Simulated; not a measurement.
Input

```yaml
crystal:
  lattice:
    - [5.1243708702, 0.0, 0.0]
    - [-2.5621854351, 4.437835352, 0.0]
    - [0.0, 0.0, 3.0062005337]
  atoms:
    - { symbol: Li, position: [0.0, 0.0, 0.0] }
    - { symbol: Li, position: [0.3333333333, 0.6666666667, 0.5] }
    - { symbol: Li, position: [0.6666666667, 0.3333333333, 0.5] }
hamiltonian:
  xc: rpbe
  pseudopotentials:
    kind: paw
    paw:
      Li: "pseudopotentials/Li.paw"
basis:
  ecutwfc: 420
  fft_grid_basis: typed
kpoints:
  mp_grid: { grid: [8, 8, 12], shift: [0, 0, 0] }
magnetization:
  spin_polarized: false
scf:
  occupations: { method: fermi_dirac, width: 0.1 }
  lower_state_search: "off"
output:
  stress: true
  write_density: true
  write_potential: true
  elf: true
  volumetric_format: npy
```

and its output:

```
Engine: dft, aarch64-unknown-linux-gnu
Pseudopotentials: kind: paw
Pseudopotential: Li, paw, valence charge 3, recommended cutoff 420 eV (normal) 
Functional definition: RPBE
  parameter kappa = 0.804
  parameter beta = 0.06672455060314922
  exchange = rpbe_x(kappa = kappa, mu = beta*pi^2/3)
  correlation = pbe_c(beta = beta)
Crystal: 3 atoms, lattice volume = 68.364 Å³
Basis set: ecut = 420 eV, 1313 PW (Γ)
Bands: 9, of which v1, the nominal top of the filled ones, is band 5 counted from 1 (4 counted from 0)
Symmetry: 24 space group operations
Space group: P6/mmm (ITA 191), of the structure as read, at distance tolerance 4.1e-5 Å
k-points: 70 of 768
Non-local potential: Li, projectors of the file, l = 0: 3, l = 1: 2, l = 2: 1
PAW form: soft (Blöchl's): semilocal exchange-correlation on the pseudo side does not see the compensation charge
PAW one-centre angular grid: Li, 110 points (default); XC on 64 Gauss nodes
Initial density: superposition of atomic densities (neutral atoms: chi_scale 0, normalization atom), corrected by the library's trained network
Initial wavefunctions: pseudopotential atomic-orbital guess
Functional: x = rpbe, c = pbe(β = 0.06672455060314922)
SCF iter   1: F=—  HF=-616.292403 eV  |F-HF|=—  |Δ(HF+E_count)|=         —  Δρ=1.31e-3  dr2=1.36e-3  ethr=1.77e-3  ⟨swp⟩=4.1  Hψ=3718  notcnv=0
SCF iter   2: F=—  HF=-616.291390 eV  |F-HF|=—  |Δ(HF+E_count)|=   1.01e-3  Δρ=7.34e-4  dr2=6.24e-4  ethr=1.51e-5  ⟨swp⟩=2.0  Hψ=1400  notcnv=0
SCF iter   3: F=—  HF=-616.291176 eV  |F-HF|=—  |Δ(HF+E_count)|=   2.14e-4  Δρ=7.23e-5  dr2=7.56e-6  ethr=6.93e-6  ⟨swp⟩=2.4  Hψ=945  notcnv=0
SCF iter   4: F=—  HF=-616.291175 eV  |F-HF|=—  |Δ(HF+E_count)|=   9.09e-7  Δρ=2.43e-5  dr2=7.86e-7  ethr=8.39e-8  ⟨swp⟩=1.8  Hψ=724  notcnv=0
iter 5 did not close the SCF: its close was put off for the readings that it lacked (scf_convergence_deferred on its scf_iter line)
SCF iter   5: F=-616.291175 eV  HF=-616.291175 eV  |F-HF|=2.88e-9  |Δ(HF+E_count)|=   7.37e-8  Δρ=2.94e-6  dr2=9.44e-9  ethr=8.73e-9  ⟨swp⟩=1.1  Hψ=639  notcnv=0
SCF iter   6: F=-616.291175 eV  HF=-616.291175 eV  |F-HF|=4.42e-11  |Δ(HF+E_count)|=   3.69e-9  Δρ=2.38e-7  dr2=4.87e-11  ethr=1.05e-10  ⟨swp⟩=3.9  Hψ=2483  notcnv=0
the search or the solves at the SCF's close seem to have found levels that the self-consistency loop had missed (the run counts 1). By its estimate they hold under 1e-12 electrons; where the run keeps them, the occupations were computed again with them
SCF 1 converged in 6 iterations: F = -616.291175 eV  dr2 = 4.87e-11
SCF converged after 6 iterations
Free energy (F): -616.291175 eV
Harris-Foulkes:  -616.291175 eV  (|F-HF|=4.42e-11)
Internal energy: -616.241204 eV  (E = F + TS)
E sigma→0 (E₀):  -616.266189 eV
Entropy (-TS):   -0.049971 eV (-16.657 meV/atom)
Fermi energy:    0.725899 eV
--- Per-component energies (eV) ---
  E_band       = -278.862393
  E_kinetic    = 62.511938
  E_local      = -407.728486  (includes V_loc(G=0)·N_el)
  E_nonlocal   = -99.981535
  E_hartree    = 121.446623
  E_xc         = -29.995425
  E_vxc        = -38.287281  (∫ρ·V_xc dr)
  E_paw        = -64.760760  (= ΣΔE_a)
  E_vpaw       = -38.270307  (= ΣTr[D̂ρ^β])
  E_aug_tail   = 0.000024  (compensation charges beyond the density's cutoff)
  E_ewald      = -197.733583
  E_smearing   = -0.049971  (= −TS)
  E_closure    = 0.000000  (closes the sum)
  Σ components = -616.291175   (vs F -616.291175, Δ=0.00e0)
--- Stress (GPa, compression-positive) ---
       -0.934643       0.000000       0.000000
        0.000000      -0.934643       0.000000
        0.000000       0.000000      -0.751695
  P = ⅓ Tr σ = -0.8737 GPa (-8.737 kbar)
--- Band table (eV; the first three rows and the last of 70) ---
  k-point 0: bands = ["-46.2213", "-46.2085", "-46.1112", "-2.7020", "2.7274", "2.7274", "2.7845", "2.7845", "5.9474"]
  k-point 1: bands = ["-46.2208", "-46.2081", "-46.1107", "-2.6124", "2.8380", "2.8380", "2.8981", "2.8981", "5.7988"]
  k-point 2: bands = ["-46.2195", "-46.2068", "-46.1095", "-2.3440", "3.1680", "3.1680", "3.2389", "3.2389", "5.2362"]
  k-point 69: bands = ["-46.2088", "-46.2071", "-46.1044", "1.5197", "1.6825", "2.2307", "3.5365", "3.8563", "4.5185"]
```

The RPBE equation of state behind this (3 atoms in its input) took 1.6 s on 2 threads (processor not recorded). The program was a development build.
